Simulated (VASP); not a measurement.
# MnAl₃₁N₃₂: zero-field splitting by spin-spin coupling

MnAl₃₁N₃₂, defect, 64 atoms in the cell. PBE, spin-spin zero-field splitting; PAW potentials Al, N, Mn_pv (PBE set).

Spin moment (muB): 4.

## Input

INCAR.step1:
```
PREC = Normal ; ENCUT = 400
EDIFF = 1E-6 ; NELM = 200
ALGO = Normal ; ISMEAR = 0
SIGMA = 0.01 ; LREAL = Auto
LASPH = T ; LMAXMIX = 4
LORBIT = 11 ; LWAVE = T
LCHARG = F ; GGA = PE
ISYM = 0 ; ISPIN = 2
MAGMOM = 0.0625 0.0625 0.0625 0.0625 0.0625 0.0625 0.0625 0.0625 0.0625 0.0625 0.0625 0.0625 0.0625 0.0625 0.0625 0.0625 0.0625 0.0625 0.0625 0.0625 0.0625 0.0625 0.0625 0.0625 0.0625 0.0625 0.0625 0.0625 0.0625 0.0625 0.0625 0.0625 0.0625 0.0625 0.0625 0.0625 0.0625 0.0625 0.0625 0.0625 0.0625 0.0625 0.0625 0.0625 0.0625 0.0625 0.0625 0.0625 0.0625 0.0625 0.0625 0.0625 0.0625 0.0625 0.0625 0.0625 0.0625 0.0625 0.0625 0.0625 0.0625 0.0625 0.0625 0.0625 ; NBANDS = 157
IBRION = 2 ; NSW = 80
EDIFFG = -0.01 ; NUPDOWN = 4
```

INCAR.step2, as INCAR.step1 but for:
```
- LREAL = Auto
- LASPH = T
- LWAVE = T
- LCHARG = F
- ISYM = 0
- IBRION = 2
- NSW = 80
- EDIFFG = -0.01
+ ISYM = 3
+ LASPH = .True.
+ LCHARG = .False.
+ LDMATRIX = .True.
+ LREAL = .False.
+ LWAVE = .False.
+ PRECFOCK = Fast
```

KPOINTS:
```
k-points
0
Gamma
  1 1 1
```

POSCAR.step1:
```
MnAl31N32
1.0
    8.8000000000      0.0000000000      0.0000000000
    0.0000000000      8.8000000000      0.0000000000
    0.0000000000      0.0000000000      8.8000000000
Al N Mn
31 32 1
Direct
    0.0002382500      0.2495202400      0.2508635100
    0.2500183700     -0.0005946400      0.2516785900
    0.2507473500      0.2518989200      0.0012521700
    0.0008212000      0.0000948400      0.4987202400
    0.0007478200      0.2500285900      0.7507103800
    0.2499382400     -0.0008314600      0.7488114600
    0.2507387700      0.2514084900      0.4996239600
    0.0004628300      0.5015126600     -0.0009926200
   -0.0004340500      0.7486863200      0.2512824000
    0.2502473600      0.4994300500      0.2480820200
    0.2497489900      0.7510788500     -0.0003811400
   -0.0005260900      0.5006767600      0.4985617500
    0.0000127700      0.7506293300      0.7490745900
    0.2490186800      0.5002345900      0.7498428900
    0.2496891200      0.7501894100      0.5002068300
    0.4989115800     -0.0007959000      0.0004629500
    0.5012220300      0.2514847200      0.2490021200
    0.7511920000      0.0008135600      0.2499243400
    0.7505093900      0.2508947600      0.0019752000
    0.4987702800      0.0006378900      0.4998031800
    0.4997277200      0.2512540200      0.7508838000
    0.7488178500     -0.0003571300      0.7502186400
    0.7483709200      0.2509358200      0.4998786100
    0.5001462000      0.5003412900      0.0019982000
    0.5000049100      0.7495618200      0.2519218700
    0.7493998100      0.4993738100      0.2484037400
    0.7511811600      0.7502711300      0.0004953900
    0.5001522200      0.4998135000      0.4990826300
    0.4990879300      0.7504519800      0.7501056000
    0.7518013200      0.4991121500      0.7494192200
    0.7488195800      0.7515169900      0.4985813900
    0.1258351000      0.1265845600      0.1248103300
    0.1257829700      0.3725770500      0.3745339200
    0.3731046600      0.1251619100      0.3749790100
    0.3741048500      0.3760307700      0.1253688100
    0.1243815200      0.1243935400      0.6233180000
    0.1247614400      0.3773509900      0.8741717200
    0.3754430400      0.1243542200      0.8758733400
    0.3754649200      0.3747088500      0.6229678800
    0.1243937900      0.6263190900      0.1246971900
    0.1256778200      0.8744317400      0.3728752000
    0.3754504500      0.6253311300      0.3743219900
    0.3745556000      0.8752975100      0.1243064500
    0.1253607400      0.6247436500      0.6223245300
    0.1248105900      0.8743021200      0.8740327500
    0.3754249400      0.6244243600      0.8755794300
    0.3762014300      0.8751343000      0.6232349300
    0.6241522200      0.1259993800      0.1246837600
    0.6240681000      0.3748733600      0.3755401000
    0.8752660200      0.1257005100      0.3740489900
    0.8746670800      0.3746927200      0.1249514100
    0.6226222400      0.1247107600      0.6234695800
    0.6265379600      0.3767247200      0.8768650100
    0.8758868600      0.1244319400      0.8760553700
    0.8747524700      0.3756649700      0.6239646200
    0.6243187500      0.6255010000      0.1269699200
    0.6249510800      0.8775110100      0.3780752000
    0.8735395400      0.6249492200      0.3739106700
    0.8748240100      0.8743803500      0.1249053200
    0.6260643700      0.6260359000      0.6252731800
    0.6249845200      0.8751147200      0.8751243900
    0.8756265000      0.6249879800      0.8755471100
    0.8735113100      0.8758735100      0.6269458100
    0.0001889900     -0.0016051900      0.0015010000
```

Commands (each step's output is kept before the next begins):
```
cat potpaw_PBE.64/Al/POTCAR potpaw_PBE.64/N/POTCAR potpaw_PBE.64/Mn_pv/POTCAR > POTCAR
cp INCAR.step1 INCAR
cp POSCAR.step1 POSCAR
mpirun -np 4 vasp_gam > vasp.out
cp CONTCAR POSCAR
rm WAVECAR CHG
cp INCAR.step2 INCAR
mpirun -np 4 vasp_gam > vasp.out
```

## Result

- D (MHz): -6785
- D (cm^-1): -0.226
- E (MHz): 3

Limits: The spin-orbit part of D isn't included; other total spins weren't compared; the defect repeats every 8.8 Å, so neighbours still act on it.

VASP 6.6.1 took 869 s on 4 cores (Intel Xeon Platinum 8488C (Sapphire Rapids)), a shared host.
